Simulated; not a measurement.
# ZrS (rocksalt): a single-point run

The task is a single-point run on ZrS (rocksalt). The structure is shown as the input types it.

Program: an electronic-structure code. Level of theory: DFT PBE, scalar-relativistic, plane waves, PAW. These are calculated values, not measurements.

## 1. The starting structure

Symmetry: Fm-3m, No. 225, cubic system. The conventional cell has a = 5.250 Å, b = 5.250 Å, c = 5.250 Å, α = 90.00°, β = 90.00°, γ = 90.00°. Around Zr (site symmetry m-3m) lie 6 S at 2.63 Å. S (site symmetry m-3m) is surrounded by 6 Zr at 2.63 Å.

As a file:

```cif
data_structure
_symmetry_space_group_name_H-M 'Fm-3m'
_symmetry_Int_Tables_number 225
_cell_length_a 5.2500
_cell_length_b 5.2500
_cell_length_c 5.2500
_cell_angle_alpha 90.000
_cell_angle_beta 90.000
_cell_angle_gamma 90.000
_cell_volume 144.70
loop_
_atom_site_label
_atom_site_type_symbol
_atom_site_symmetry_multiplicity
_atom_site_Wyckoff_symbol
_atom_site_fract_x
_atom_site_fract_y
_atom_site_fract_z
_atom_site_occupancy
Zr1 Zr 4 b 0.50000 0.00000 0.00000 1
S1 S 4 a 0.00000 0.00000 0.00000 1
```

## 2. Input and run

input.yaml

```yaml
crystal:
  lattice:
    - [0.0, 2.6250004535, 2.6250004535]
    - [2.6250004535, 0.0, 2.6250004535]
    - [2.6250004535, 2.6250004535, 0.0]
  atoms:
    - { symbol: Zr, position: [0.5, 0.5, 0.5] }
    - { symbol: S, position: [0.0, 0.0, 0.0] }
basis:
  ecutwfc: 420
  ecutrho_ratio: 4
kpoints:
  mp_grid: { grid: [8, 8, 8] }
hamiltonian:
  xc: pbe
scf:
  occupations: { method: gaussian, width: 0.05 }
  max_iter: 100
output:
  forces: true
  stress: true
magnetization:
  spin_polarized: true
  initial_magnetization: 15
```

Started as:

```console
> dft run input.yaml --threads 4 --pin off --max-ram 8192MiB --backend cpu --events-out ev --progress --plain --runs-dir out
```

Q: Will this input give a usable result? If not, why, and what should change?

This run ends as converged, with warnings (given moment on shells, seeded moment not kept). Its log warns: «where an SCF of this run starts from atoms to list the orders of its open shells, Zr (site 0, from 0) starts with 2.00 μB on its 4d shell ...»

In the input, magnetization.spin_polarized is true; magnetization.initial_magnetization is 15. A typed moment is only a start; here the run ends at the energy of the run without it (within 1 meV an atom), so the result stands.

No remedy is needed.

Of two timed runs behind this (inputs of 2 atoms), the shorter needed 0.55 s of wall time and the longer 1.2 s, on 4 threads of Arm Neoverse V1. For example: PBE single point, 0.55 s. The hosts were shared, so the times are rough. The program was a development build.
